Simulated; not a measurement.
The elements of this relaxed trial crystal are hidden behind letters.

```
lattice vectors (Å)
  -3.2995    3.2995    6.0566
   3.2995   -3.2995    6.0566
   3.2995    3.2995   -6.0566
fractional positions
X 0.0208 0.1944 0.5000
X 0.9792 0.8056 0.5000
X 0.3056 0.4792 0.5000
X 0.6944 0.5208 0.5000
X 0.1944 0.6944 0.1737
X 0.8056 0.3056 0.8263
X 0.4792 0.9792 0.1737
X 0.5208 0.0208 0.8263
X 0.5000 0.5000 0.0000
X 0.0000 0.0000 0.0000
Z 0.8677 0.3677 0.2353
Z 0.1323 0.6323 0.7647
Z 0.3677 0.1323 0.5000
Z 0.6323 0.8677 0.5000
Q 0.7500 0.7500 0.0000
Q 0.2500 0.2500 0.0000
```

These are results of an electronic-structure code, DFT PBE, scalar-relativistic, plane waves, PAW, not measurements. Plane waves to 420 eV, an 8×8×8 mesh through Γ for the 16-atom cell and 0.10 eV Gaussian smearing; no spin polarisation.

| Item | Value |
| --- | --- |
| Space group | I4/mcm (No. 140) |
| Conventional cell | a = 6.599 Å, c = 12.113 Å |
| Volume per atom | 16.48 Å³ |
| Density | 5.33 g/cm³ |
| Formation energy | −0.72 eV/atom |
| Gap on the 8×8×8 mesh of the 16-atom cell | 0 eV (a metal) |

Energies are uncorrected and count from the elements' standard states at the same level.

Task: X is a d-block element of period 4, Z is a p-block element of period 3 and Q is a p-block element of period 5. Which elements are they?

Result: X = Ti, Z = Si, Q = Te, so the formula is Ti5Si2Te. Density times volume gives a mean mass of 5.33 × 16.48/1.6605 = 52.9 u per atom, and this set has 52.9 u. Around Ti on a site of symmetry m lie 3 Si at 2.57–2.61 Å, 2 Te at 2.79 Å and 4 Ti at 3.01–3.07 Å; Si is surrounded by 1 Si at 2.47 Å and 8 Ti at 2.57–2.61 Å; Te is surrounded by 8 Ti at 2.79 Å and 2 Ti at 3.03 Å; 1 more site not described. Other sets within the hints have nearly the same mass, so mass alone doesn't settle it; this one was computed.

Spin–orbit coupling, which can matter for Te, is left out. Symmetry constrained the relaxation, so the result can be a saddle point.

Wall time of the runs with 16 atoms in the input, where recorded: PBE single point, 2.5 min; PBE cell relaxation (2 runs), 3 to 13 min each. They ran on one thread of Arm Neoverse V2. Launch command: `dft run input.yaml --threads 1 --pin off --max-ram 2560MiB --backend cpu --events-out ev --progress --plain --runs-dir out`. This isn't a like-for-like benchmark. The hosts were shared, so the times are rough. The program was a development build.
